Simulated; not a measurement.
The calculation used DFT PBE, scalar-relativistic, plane waves, PAW. All cells share a 420 eV cutoff and Γ-centred k meshes spaced at most about 0.3 Å⁻¹ (about 0.25 or finer for metals, 2π included). Spin is collinear in cells that carry moments; the others ran without spin or lost their moments.

These are static total energies at zero pressure.

Two forms of Te3MoPt were relaxed alike.

A. (parallel moments up to 3.9 μB, with smaller opposite ones on Te)

```xyz
5
Lattice="5.2999 0.0000 0.0000 0.0000 5.2999 0.0000 0.0000 0.0000 5.2999" Properties=species:S:1:pos:R:3 pbc="T T T"
Pt    2.6499    2.6499    2.6499
Mo    0.0000    0.0000    0.0000
Te    2.6499    0.0000    2.6499
Te    0.0000    2.6499    2.6499
Te    2.6499    2.6499    0.0000
```

B. (no moments)

```xyz
5
Lattice="4.1341 0.0000 0.0000 0.0000 4.1341 0.0000 0.0000 0.0000 8.2906" Properties=species:S:1:pos:R:3 pbc="T T T"
Te    2.0671    2.0671    0.5995
Te    0.0000    2.0671    4.5620
Te    2.0671    0.0000    4.5620
Mo    2.0671    2.0671    6.3407
Pt    0.0000    0.0000    7.4968
```

Problem. Which form is favoured at zero pressure, and by what margin per atom?

Solution. B is lower, by 0.58 eV/atom. A has the antiperovskite type, space group Pm-3m (No. 221), 29.8 Å³/atom and no gap on its mesh; B has space group P4mm (No. 99), 28.3 Å³/atom and no gap. Counting Te atoms around Mo and Pt (those within 1.25 times the shortest such distance or 1.15 times the sum of covalent radii; a plus sign parts nearer from farther groups; the shortest distance is added where it is long for a bond), A has Mo 12 from 3.7 Å, Pt 6 and B has Mo 5, Pt 4+4 from 3.2 Å. B holds Te–Te nets (shortest 2.92 Å); in A the shortest Te–Te distance is 3.75 Å. Their magnetic states differ too. Even the lower one lies +0.39 eV/atom against the reference forms of the elements (uncorrected), so neither is stable at this level. In A, Pt is surrounded by 6 Te at 2.65 Å; Mo has 12 Te at 3.75 Å; Te is surrounded by 2 Pt at 2.65 Å, 4 Mo at 3.75 Å and 8 Te at 3.75 Å. In B, Te on a site of symmetry 4mm has 1 Mo at 2.55 Å and 4 Pt at 3.24 Å; Mo has 1 Te at 2.55 Å, 4 Te at 2.73 Å and 4 Pt at 3.14 Å; Pt has 4 Mo at 3.14 Å, 4 Te at 3.24 Å, 4 Te at 3.59 Å and 4 Pt at 4.13 Å; 1 more site not described. Both come from invented guesses.

Weakly bound directions are ill-defined at this level, which has no dispersion term (P4mm), and this can change margins and order among such cells. These runs have no spin–orbit coupling, which can matter for Pt and Te. Another magnetic order may lie lower. Cells relaxed within their symmetry can be saddle points.
